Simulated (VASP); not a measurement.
The system is GeBr4.

```xyz
10
Lattice="8.8539 0.1427 -0.0960 -4.3034 7.8674 0.1087 -0.0757 0.0553 7.3027" Properties=species:S:1:pos:R:3 pbc="T T T"
Ge    4.4734    2.7288    4.5842
Ge    0.0395    5.3024    0.9345
Br    4.4385    2.7794    6.8214
Br    2.5771    1.6213    3.8063
Br    4.4942    4.8740    3.8112
Br    6.2145    1.7471    3.7117
Br    0.1211    5.3641    3.3404
Br    0.0001    3.1471    0.2374
Br   -1.7943    6.4137    0.1322
Br    1.9715    6.4804    0.1767
```

The cell was built by a generator and needn't be a form met in nature.

| Quantity | Value |
| --- | --- |
| Program | VASP 6.6.1 |
| Task | relaxation of cell and atoms |
| Functional | PBE |
| Potentials or basis | VASP PAW PBE potentials, release 64 (Ge_d, Br) |
| Cutoff | 520 eV |
| k mesh | 2 × 2 × 3 |
| Occupations | gaussian, width 0.05 eV |
| Spin | no spin polarisation |

At the start: pressure 0.5 GPa; volume 51.31 Å³/atom.

Where does the relaxation end?

Over 31 steps the energy falls by 28.2 meV/atom and the volume is 52.15 Å³/atom (+1.6 %); space group P1 (No. 1, to 0.05 Å).

Step by step:
| step | energy change (eV) | largest force (eV/Å) | pressure (GPa) | volume (Å³) |
| --- | --- | --- | --- | --- |
| 1 | 0.0000 | 2.0779 | 0.49 | 513.08 |
| 2 | -0.1747 | 1.1735 | -0.42 | 524.75 |
| 3 | -0.2250 | 0.5496 | -0.22 | 520.69 |
| 4 | -0.2626 | 0.2172 | 0.04 | 516.57 |
| 5 | -0.2630 | 0.2698 | 0.06 | 516.10 |
| 6 | -0.2702 | 0.0971 | 0.02 | 516.82 |
| 7 | -0.2703 | 0.0824 | 0.02 | 516.89 |
| 8 | -0.2723 | 0.0831 | 0.00 | 517.55 |
| 9 | -0.2730 | 0.1390 | 0.00 | 518.11 |
| 10 | -0.2745 | 0.1367 | -0.04 | 518.47 |
| 11 | -0.2767 | 0.1165 | 0.00 | 519.21 |
| 12 | -0.2754 | 0.1752 | -0.10 | 520.67 |
| 13 | -0.2771 | 0.1137 | -0.05 | 519.85 |
| 14 | -0.2780 | 0.0641 | -0.01 | 519.19 |
| 15 | -0.2780 | 0.0770 | 0.00 | 519.34 |
| 16 | -0.2780 | 0.0754 | 0.01 | 519.27 |
| 17 | -0.2780 | 0.0784 | 0.01 | 519.31 |
| 18 | -0.2788 | 0.0559 | 0.02 | 519.45 |
| 19 | -0.2790 | 0.0859 | 0.05 | 519.54 |
| 20 | -0.2795 | 0.0743 | 0.04 | 520.00 |
| 21 | -0.2807 | 0.0622 | 0.01 | 521.36 |
| 22 | -0.2793 | 0.1619 | -0.12 | 524.09 |
| 23 | -0.2807 | 0.0888 | -0.06 | 522.34 |
| 24 | -0.2808 | 0.0819 | -0.08 | 521.94 |
| 25 | -0.2808 | 0.0751 | -0.03 | 521.65 |
| 26 | -0.2808 | 0.0782 | -0.06 | 521.82 |
| 27 | -0.2812 | 0.0545 | -0.03 | 521.84 |
| 28 | -0.2813 | 0.0507 | -0.03 | 521.85 |
| 29 | -0.2814 | 0.0538 | -0.03 | 521.85 |
| 30 | -0.2815 | 0.0321 | 0.02 | 521.59 |
| 31 | -0.2815 | 0.0250 | -0.02 | 521.52 |

Final structure:
```
CELL_PARAMETERS angstrom
8.95089 0.02189 -0.10142
-4.46028 7.98548 0.10472
-0.08239 0.05125 7.28764
ATOMIC_POSITIONS crystal
Ge 0.66924 0.33255 0.62736
Ge 0.33499 0.67288 0.12830
Br 0.67223 0.32966 0.94298
Br 0.38976 0.19604 0.52316
Br 0.80181 0.60470 0.51867
Br 0.81216 0.20044 0.51771
Br 0.34126 0.67308 0.44406
Br 0.19659 0.40081 0.02688
Br 0.19118 0.80853 0.01566
Br 0.61065 0.80636 0.01977
```

Timing: the PBE cell relaxation behind this (10 atoms in its input) needed 13 min on 2 MPI ranks of Intel Xeon Platinum 8488C (Sapphire Rapids). The command was `mpirun -np 2 vasp_std > vasp.out`. The host was shared with other jobs, which can slow a run.
